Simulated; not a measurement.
# LaN (zincblende): equation of state and elastic constants

The task here is to estimate one member of a computed series from the others.

Program: an electronic-structure code. Level of theory: DFT r²SCAN, scalar-relativistic, plane waves, PAW. These are calculated values, not measurements.

2 further runs of the same task are left out: 2 that didn't finish.

### The system as given

Symmetry: F-43m, No. 216, cubic system. Conventional cell: a = 5.605 Å, b = 5.605 Å, c = 5.605 Å, α = 90.00°, β = 90.00°, γ = 90.00°. La (site symmetry -43m) has 4 N at 2.43 Å as nearest neighbours. N (site symmetry -43m) is surrounded by 4 La at 2.43 Å.

As a file:

```
La N
1.0
     0.00000    2.80237    2.80237
     2.80237    0.00000    2.80237
     2.80237    2.80237    0.00000
La N
1 1
Direct
  0.00000 0.00000 0.00000
  0.25000 0.25000 0.25000
```

An earlier run at r²SCAN left this cell at 22.008 Å³/atom and 0.00 GPa (8×8×8 mesh).

Volume factors to run: 0.980, 1.020, 0.960, 1.040, 1.070.

Set-up of the first run:

input.yaml

```yaml
crystal:
  lattice:
    - [0.0, 2.7835622639, 2.7835622639]
    - [2.7835622639, 0.0, 2.7835622639]
    - [2.7835622639, 2.7835622639, 0.0]
  atoms:
    - { symbol: La, position: [0.0, 0.0, 0.0] }
    - { symbol: "N", position: [0.25, 0.25, 0.25] }
basis:
  ecutwfc: 500
  ecutrho_ratio: 4
kpoints:
  mp_grid: { grid: [8, 8, 8] }
hamiltonian:
  xc: r2scan
scf:
  occupations: { method: gaussian, width: 0.05 }
output:
  forces: true
  stress: true
  eigenvalues: true
```

The run is started by

```sh
$ dft run input.yaml --threads 2 --pin off --max-ram 2662MiB --backend cpu --events-out ev --progress --plain --runs-dir out
```

Steps of the session up to this table: Volume × 0.980; Volume × 1.020; At 0.960 of the relaxed volume; At 1.040 of the relaxed volume; Volume × 1.070.

One of the session's tables, all rows but one given; the rest of the session is left out.

It belongs to the step «Energy and pressure against volume». 

| volume (Å³/atom) | energy (meV/atom) | pressure (GPa) | gap (eV) |
| --- | --- | --- | --- |
| 21.127 | 10.51 | 3.95 | 1.54 |
| 21.568 | 2.55 | 1.88 | 1.52 |
| 22.008 | 0.00 | 0.00 | 1.51 |
| 22.448 | 2.41 | -1.72 | 1.50 |
| 22.888 | ? | ? | ? |
| 23.548 | 27.28 | -5.38 | 1.45 |

Estimate the missing values for volume (Å³/atom) = 22.888.

Worked estimate for «energy (meV/atom)». A straight line through the neighbours (22.448, 2.41) and (23.548, 27.28) gives 2.41 + (27.28 − 2.41) × (22.888 − 22.448) / (23.548 − 22.448) = 12.36; a parabola fitted to 3 rows on both sides gives 9.13.

As computed: energy (meV/atom): 9.31; pressure (GPa): -3.29; gap (eV): 1.48. In «energy (meV/atom)» the line misses by +3.05 and the parabola by -0.18.

Wall time of the runs with 2 atoms in the input, where recorded: r2SCAN single point (6 runs), 2.5 to 16 s each; r2SCAN elastic-constant run, 53 s. They ran on 2 threads of Arm Neoverse V1. Each time covers all that its run computed. The hosts were shared, and the program was a development build.
